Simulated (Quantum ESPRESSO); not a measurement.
GaF:

```
Ga F
1.0
     3.16592    0.00000    0.00000
     0.00000    3.16592    0.00000
     0.00000    0.00000    3.16592
Ga F
1 1
Direct
  0.96452 0.98318 0.04988
  0.45280 0.47080 0.52177
```

The cell was built by a generator and needn't be a form met in nature.

The cell isn't the ideal one: atoms moved at random, drawn with an rms of 0.15 Å.

- Program: Quantum ESPRESSO 7.5
- Task: Berry-phase polarisation
- Functional: LDA
- Potentials or basis: JTH 2.0 LDA
- Cutoff: 612 eV
- Density cutoff: 3674 eV
- k mesh: 6 × 6 × 6
- Occupations: fermi-dirac, width 0.05 eV
- Spin: no spin polarisation
- Form of the LDA correlation: PW92
- Mixing beta: 0.5
- Most SCF iterations: 120
- SCF threshold: 4e-10 Ry
- Mixing ndim: 4
- k points per string: 12 × 12 × 12

The first run showed a gap, so the response started from a second, tighter run with fixed occupations.

Q: What formal polarisation does the Berry-phase calculation give along the three lattice vectors?

A: 0.840, 0.842, -0.702 C/m², each defined up to a quantum of 1.598, 1.598, 1.598 C/m², that is 0.525, 0.527, -0.439 of the quanta. A formal value alone isn't measurable: only its change along an insulating path is.

Berry phases in units of 2π:
| direction | ionic | electronic | their sum is defined modulo |
| --- | --- | --- | --- |
| a1 | -0.292 | 0.817 | 1 |
| a2 | 0.077 | 0.450 | 1 |
| a3 | 0.301 | -0.740 | 1 |

Caveat: the gap on the mesh is small and may close between mesh points, in which case fixed occupations spoil the response.

The Quantum ESPRESSO run behind this (2 atoms in its input) took 2.7 min of wall time on one thread of Intel Xeon at 2.5 GHz (Skylake/Cascade Lake). The host was shared, so the time is rough.
